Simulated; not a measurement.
## Sc2AlP3: competing structures

Method: DFT PBE, scalar-relativistic, plane waves, PAW. All cells share a 420 eV cutoff and Γ-centred k meshes spaced at most about 0.3 Å⁻¹ (about 0.25 or finer for metals, 2π included). No spin polarisation.

Energies over the elements count from the elements' standard structures at the same level, with no fitted energy shifts. The references include black phosphorus.

Temperature and zero-point effects are left out. Larger cells and other orderings weren't all tried, so the list isn't exhaustive. The k mesh leaves some 4 meV/atom of noise in the energy of each metallic cell. The reference form of P is held partly by dispersion forces, which this level lacks.

Invented guesses were relaxed alike, and ends that match in structure were merged. ΔE counts from the first row. Coordination counts P atoms around Al and Sc (those within 1.25 times the shortest such distance or 1.15 times the sum of covalent radii; a plus sign parts nearer from farther groups; the shortest distance is added where it is long for a bond). The ends were matched against large subsets of the Crystallography Open Database and the Materials Project, so a missing match doesn't prove that a structure is unreported.

| # | reached from | type and space group | atoms | Å³/atom | coordination | ΔE (meV/atom) | gap on mesh (eV) | in databases |
| --- | --- | --- | --- | --- | --- | --- | --- | --- |
| 1 | Li2CeO3 type (Cmmm) | Cmmm (No. 65) | 6 | 20.3 | Sc 5, Al 6 | 0 | 0.00 | no match |
| 2 | PrGa2Co3 type (P6/mmm) | P6/mmm (No. 191) | 6 | 18.7 | Sc 6, Al 12 from 3.5 Å | 306 | 0.00 | no match |
| 3 | Ce2NiGe3 type (P-6m2) | P-6m2 (No. 187) | 6 | 17.4 | Sc 6+3, Al 3 | 337 | 0.00 | no match |
| 4 | random cell | P-4m2 (No. 115) | 6 | 21.7 | Sc 4, Al 8 from 2.9 Å | 475 | 0.00 | no match |
| 5 | random cell | P4mm (No. 99) | 6 | 22.5 | Sc 4, Al 6 | 482 | 0.00 | no match |
| 6 | Ca2GePd3 type (R-3m) | R-3m (No. 166) | 6 | 17.3 | Sc 3+6, Al 6 | 487 | 0.00 | no match |

The lowest: Space group Cmmm (No. 65), orthorhombic, a = 5.234 Å, b = 12.091 Å, c = 3.844 Å. Sc is surrounded by 5 P at 2.58–2.62 Å; Al is surrounded by 6 P at 2.56–2.62 Å; around P on a site of symmetry m2m lie 2 Al at 2.56 Å and 3 Sc at 2.58–2.62 Å; P on a site of symmetry mmm is surrounded by 2 Al at 2.62 Å and 4 Sc at 2.62 Å. Its energy over the elements is −0.86 eV/atom. It lies below the elements, which doesn't yet make it stable against other compounds or structures. An observed structure of this formula, if there is one, may be missing.

```
Sc Al P
1.0
     2.61721   -6.04537    0.00000
     2.61721    6.04537    0.00000
     0.00000    0.00000    3.84430
Sc Al P
2 1 3
Direct
  0.64706 0.35294 0.50000
  0.35294 0.64706 0.50000
  0.00000 0.00000 0.00000
  0.13931 0.86069 0.50000
  0.86069 0.13931 0.50000
  0.50000 0.50000 0.00000
```

The second: Space group P6/mmm (No. 191), hexagonal, a = 5.646 Å, c = 4.068 Å. Around Sc lie 6 P at 2.61 Å, 3 Al at 3.26 Å and 3 Sc at 3.26 Å; Al is surrounded by 6 Sc at 3.26 Å and 12 P at 3.48 Å; around P lie 4 Sc at 2.61 Å, 4 P at 2.82 Å and 4 Al at 3.48 Å. Counting P atoms around Al and Sc, the first has Sc 5, Al 6 and the second has Sc 6, Al 12 from 3.5 Å. Cells relaxed within their symmetry can be saddle points. Some candidate types were left out of the draw beforehand, so a known form may be missing.
